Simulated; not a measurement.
# Calculated Ba-137 NMR of the central transition for BaH₂ at a changed volume

Cell: an entry of the Crystallography Open Database (COD), relaxed with PBE at fixed cell and then changed (volume scaled by 1.02).

Space group Pnma (No. 62); a = 6.8370, b = 4.1956, c = 7.9100 Å.

```csv
site,Wyckoff,site symmetry,x,y,z
Ba,4c,.m.,0.2606,0.2500,0.8882
H5,4c,.m.,0.0279,0.2500,0.1812
H9,4c,.m.,0.6459,0.2500,0.9282
```

One atom of each set is listed.

Level of theory: DFT, PBE, plane waves and PAW (field gradients read without the response of the frozen cores, which leaves them typically 4 to 6 % off), scalar-relativistic, 420 eV cutoff, Γ-centred 4×7×4 k-points, Fermi–Dirac smearing 0.02 eV.

Ba-137 has I = 3/2 and Q = 236.0 mb (Pyykkö 2018); at 18.8 T its Larmor frequency is ν₀ = 89.6 MHz (from the bare nuclear moment; shielding lowers the observed one by a per cent or two). Only the quadrupole interaction is simulated: positions count from each site's isotropic chemical shift, and shift anisotropy, dipolar and J coupling are left out.

Task: Simulate the second-order pattern (static powder, Gaussian broadening 60 kHz) of site Ba (9 H at 2.62–3.03 Å).

Result: The calculation gives C_Q = 27.8 MHz and η = 0.81, so ν_Q = 13.9 MHz and the centre of gravity lies at -2929 ppm (-262 kHz).

| offset (kHz) | height |
| --- | --- |
| -1425.9 | 0 |
| -1369.4 | 0 |
| -1312.8 | 9 |
| -1256.3 | 27 |
| -1199.8 | 31 |
| -1143.3 | 31 |
| -1086.8 | 32 |
| -1030.2 | 33 |
| -973.7 | 34 |
| -917.2 | 36 |
| -860.7 | 37 |
| -804.2 | 38 |
| -747.6 | 40 |
| -691.1 | 41 |
| -634.6 | 43 |
| -578.1 | 45 |
| -521.6 | 48 |
| -465.0 | 51 |
| -408.5 | 54 |
| -352.0 | 58 |
| -295.5 | 63 |
| -239.0 | 71 |
| -182.4 | 87 |
| -125.9 | 99 |
| -69.4 | 87 |
| -12.9 | 84 |
| 43.6 | 88 |
| 100.2 | 100 |
| 156.7 | 87 |
| 213.2 | 57 |
| 269.7 | 38 |
| 326.2 | 34 |
| 382.8 | 32 |
| 439.3 | 30 |
| 495.8 | 29 |
| 552.3 | 27 |
| 608.8 | 24 |
| 665.4 | 8 |
| 721.9 | 0 |
| 778.4 | 0 |

With ν_Q/ν₀ up to 0.16, terms beyond second order are no longer negligible.

Without spin–orbit coupling (the program notes it for Ba) the gradients can shift by some per cent, and by up to a factor of two, as the program warns.

Time and hardware: the run behind this (12 atoms in its input) took 10 s (wall time) on one thread of AMD EPYC 9R14 (Zen 4). Command: `dft run input.yaml --threads 1 --pin off --max-ram 3072MiB --backend cpu --events-out ev --progress --plain --runs-dir out`. The host was shared with other jobs. The program was a development build.
